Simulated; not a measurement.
An input:

```yaml
crystal:
  lattice:
    - [2.6197080062, 0.0, 0.0]
    - [0.0, 2.6197080062, 0.0]
    - [0.0, 0.0, 2.6197080062]
  atoms:
    - { symbol: Zn, position: [0.0, 0.0, 0.0] }
hamiltonian:
  xc: lda
  pseudopotentials:
    kind: paw
    paw:
      Zn: "pseudopotentials/Zn.paw"
basis:
  ecutwfc: 420
  fft_grid_basis: typed
kpoints:
  mp_grid: { grid: [14, 14, 14], shift: [0, 0, 0] }
magnetization:
  spin_polarized: false
scf:
  occupations: { method: fermi_dirac, width: 0.1 }
  lower_state_search: "off"
output:
  stress: true
```

Terminal output

```
Warning: the record states the generating functional pbe (its physics header spells it `PBE`), which answers neither for hamiltonian.xc's functional nor for the lda family's — results may be inconsistent (PPs are generated against a specific XC)
Engine: dft, x86_64-unknown-linux-gnu
Pseudopotentials: kind: paw
Pseudopotential: Zn, paw, valence charge 12, recommended cutoff 420 eV (normal) 
Functional definition: SPW92
  exchange = slater_x
  correlation = pw_c
Crystal: 1 atoms, lattice volume = 17.979 Å³
Basis set: ecut = 420 eV, 365 PW (Γ)
Bands: 10, of which v1, the nominal top of the filled ones, is band 6 counted from 1 (5 counted from 0)
Symmetry: 48 space group operations
Space group: Pm-3m (ITA 221), of the structure as read, at distance tolerance 2.6e-5 Å
k-points: 120 of 2744
Non-local potential: Zn, projectors of the file, l = 0: 2, l = 1: 2, l = 2: 3, l = 3: 1
PAW form: soft (Blöchl's): semilocal exchange-correlation on the pseudo side does not see the compensation charge
PAW frozen core: Zn, regenerated for the run's functional, and the local potential with it (the file was generated under x = pbe(κ = 0.804, μ = 0.2195149727645171), c = pbe(β = 0.06672455060314922))
PAW one-centre angular grid: Zn, 590 points (default); XC on 64 Gauss nodes
Initial density: superposition of atomic densities (neutral atoms: chi_scale 0, normalization atom), corrected by the library's trained network
Initial wavefunctions: pseudopotential atomic-orbital guess
Functional: x = slater, c = lda
SCF iter   1: F=—  HF=-3245.932088 eV  |F-HF|=—  |Δ(HF+E_count)|=         —  Δρ=2.94e-3  dr2=1.75e-3  ethr=1.77e-3  ⟨swp⟩=5.2  Hψ=7698  notcnv=0
SCF iter   2: F=—  HF=-3245.931476 eV  |F-HF|=—  |Δ(HF+E_count)|=   6.12e-4  Δρ=3.05e-3  dr2=7.98e-4  ethr=1.46e-5  ⟨swp⟩=1.4  Hψ=2285  notcnv=0
SCF iter   3: F=—  HF=-3245.931376 eV  |F-HF|=—  |Δ(HF+E_count)|=   1.00e-4  Δρ=9.03e-4  dr2=1.66e-4  ethr=6.65e-6  ⟨swp⟩=2.0  Hψ=1807  notcnv=0
SCF iter   4: F=—  HF=-3245.931290 eV  |F-HF|=—  |Δ(HF+E_count)|=   8.63e-5  Δρ=1.47e-4  dr2=5.03e-6  ethr=1.38e-6  ⟨swp⟩=2.0  Hψ=1833  notcnv=0
SCF iter   5: F=—  HF=-3245.931288 eV  |F-HF|=—  |Δ(HF+E_count)|=   1.20e-6  Δρ=7.04e-5  dr2=4.89e-7  ethr=4.19e-8  ⟨swp⟩=2.1  Hψ=1839  notcnv=0
SCF iter   6: F=-3245.931288 eV  HF=-3245.931288 eV  |F-HF|=2.68e-8  |Δ(HF+E_count)|=   1.71e-7  Δρ=1.52e-5  dr2=2.36e-8  ethr=8.33e-10  ⟨swp⟩=4.2  Hψ=3878  notcnv=0
SCF 1 converged in 6 iterations: F = -3245.931288 eV  dr2 = 2.36e-8
SCF converged after 6 iterations
Free energy (F): -3245.931288 eV
Harris-Foulkes:  -3245.931288 eV  (|F-HF|=2.68e-8)
Internal energy: -3245.919641 eV  (E = F + TS)
E sigma→0 (E₀):  -3245.925465 eV
Entropy (-TS):   -0.011647 eV (-11.647 meV/atom)
Fermi energy:    8.089410 eV
--- Per-component energies (eV) ---
  E_band       = 18.154549
  E_kinetic    = 130.883461
  E_local      = -1680.613970  (includes V_loc(G=0)·N_el)
  E_nonlocal   = 613.330908
  E_hartree    = 700.274936
  E_xc         = -135.414304
  E_vxc        = -53.257112  (∫ρ·V_xc dr)
  E_paw        = -1753.049871  (= ΣΔE_a)
  E_vpaw       = -392.730069  (= ΣTr[D̂ρ^β])
  E_aug_tail   = -0.000354  (compensation charges beyond the density's cutoff)
  E_ewald      = -1122.887588
  E_core_change = 1.557141  (= ΣΔE_core)
  E_smearing   = -0.011647  (= −TS)
  E_closure    = 0.000000  (closes the sum)
  Σ components = -3245.931288   (vs F -3245.931288, Δ=0.00e0)
--- Stress (GPa, compression-positive) ---
       -5.925507       0.000000       0.000000
        0.000000      -5.925507       0.000000
       -0.000000       0.000000      -5.925507
  P = ⅓ Tr σ = -5.9255 GPa (-59.255 kbar)
```

The run behind this took 0.82 s of wall time on 2 threads of Intel Xeon Platinum 8375C (Ice Lake). The host was shared, so the time is rough. The program was a development build.
